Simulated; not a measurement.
Is this BaW₂ structure a true minimum?

Theory: DFT PBE, scalar-relativistic, plane waves, PAW. Cutoff 420 eV; k points 8×8×8 on the computed 6-atom cell (Γ-centred); Gaussian smearing, width 0.10 eV; no spin polarisation.

The cell below (6 atoms, Fd-3m (No. 227)) is relaxed within its symmetry. It is a trial structure, and others of BaW₂ can lie lower.

```
Ba W
1.0
     0.00000    4.06208    4.06208
     4.06208    0.00000    4.06208
     4.06208    4.06208    0.00000
Ba W
2 4
Cartesian
  4.0621 4.0621 4.0621
  6.0931 6.0931 6.0931
  1.0155 1.0155 1.0155
  1.0155 3.0466 3.0466
  3.0466 3.0466 1.0155
  3.0466 1.0155 3.0466
```

For the test it was strained at random by about 1.5 %, the atoms were moved at random (σ = 0.15 Å), and all was relaxed without symmetry on a coarse k mesh with 0.1 eV smearing.

For metals, differences of a few meV/atom aren't resolved. Spin–orbit coupling is left out.

Q: Does it come back?

A: It returns to Fd-3m (No. 227), within 1 meV/atom of the start's energy. So it is a local minimum, stable against the distortions that fit this cell and this draw; softer or longer ones aren't excluded.

Cost: 3 runs of about 7.6 core-minutes in all, on Arm Neoverse V2 (shared hosts).